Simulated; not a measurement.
Two states of FeO

```
CELL_PARAMETERS angstrom
0.00000 2.23878 2.23878
2.23878 0.00000 2.23878
2.23878 2.23878 0.00000
ATOMIC_POSITIONS crystal
Fe 0.00000 0.00000 0.00000
O 0.50000 0.50000 0.50000
```

The numbers come from plane-wave PAW DFT: PBE, with U_eff = 2.92 eV on Fe d (all-electron-ortho-atomic projectors), 420 eV, 9×9×9 Γ-centred k points, fermi-dirac occupations (width 0.0864 eV). Nothing was relaxed.

State A: no moments (no spin polarisation). State B: Fe1 up (collinear spin).

Problem. Compare the two self-consistent states.

Solution. State B is lower by 964.6 meV an atom at zero smearing.

| state | free energy (meV/atom) | largest moment in a small sphere (μB) | net moment (μB/cell) | gap on mesh (eV) | pressure (GPa) | largest force (eV/Å) |
| --- | --- | --- | --- | --- | --- | --- |
| A | 964.8 | 0.00 | 0.00 | 1.70 | -30.3 | 0.00 |
| B | 0.0 | 3.52 | 4.00 | 0.34 | -8.5 | 0.00 |

Origin: a known structure type with other elements, at an estimated volume, so it need not be a known compound. Caveats: another magnetic order, which this cell may not hold, can open a gap; the gap is not wide against the smearing; an odd or shifted mesh can miss the band edges, so this level's true gap may be smaller; atoms or cell far from equilibrium.

Of two timed runs behind this (inputs of 2 atoms), the shorter took 14 s of wall time and the longer 46 s, on one thread (processor not recorded). The program was a development build.
